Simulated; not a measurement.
This Sc2Al structure is the end of a relaxation. The cell was found from a structure generator's guess, not taken from experiment.

Level of theory: DFT PBE, scalar-relativistic, plane waves, PAW. Cutoff 420 eV, Γ-centred mesh, Gaussian smearing, collinear spin.

```
CELL_PARAMETERS angstrom
3.22608 0.00000 0.00000
-1.61304 2.79387 0.00000
0.00000 0.00000 14.75247
ATOMIC_POSITIONS crystal
Sc 0.33333 0.66667 0.50000
Sc 0.66667 0.33333 0.00000
Sc 0.66667 0.33333 0.31999
Sc 0.66667 0.33333 0.68001
Al 0.33333 0.66667 0.84036
Al 0.33333 0.66667 0.15964
```

Formation energies are uncorrected and refer to the elements' standard structures at the same level.

(1) What space group does it have?

(2) How far does it lie from the elements in energy?

(3) Is it a metal?

(4) Which magnetic moments does it keep?

Answers

(1) P-6m2 (No. 187), with Sc and Al ordered on hcp sites. Conventional cell: a = 3.226 Å, c = 14.752 Å. Around Sc on a site of symmetry -6m2 lie 12 Sc at 3.23–3.24 Å; Sc on a second site of symmetry -6m2 has 6 Al at 3.00 Å and 6 Sc at 3.23 Å; Sc on a site of symmetry 3m is surrounded by 3 Al at 3.01 Å and 9 Sc at 3.23–3.24 Å; Al has 6 Sc at 3.00–3.01 Å and 6 Al at 3.23 Å.

(2) −0.12 eV/atom.

(3) Yes, bands cross the Fermi level on the 12×12×4 mesh.

(4) 0.15 μB per atom net, the space between the atoms included; by site: Sc 0.2 (×2) μB.

The last run used collinear spin, a 12×12×4 mesh (in the run's order of axes) for its 6-atom cell and Gaussian smearing of 0.10 eV. The magnetic state reached may not be the lowest. Symmetry constrained the relaxation, so the result can be a saddle point. Another cell of Sc2Al relaxed alike but without spin, in I4/mmm, lies 188 meV/atom lower, so this cell isn't the stable form at this level.

Wall times, where recorded: PBE single point (2 runs, 6 atoms), 1.1 to 6.3 s each; PBE cell relaxation (3 runs, 3 to 6 atoms), 7 to 74 s each. They ran on one thread of AMD EPYC 9R45 (Zen 5). Launch command: `dft run input.yaml --threads 1 --pin off --max-ram 2560MiB --backend cpu --events-out ev --progress --plain --runs-dir out`. The times give a sense of scale, and aren't a controlled comparison. The hosts were shared, so the times are rough. The program was a development build.
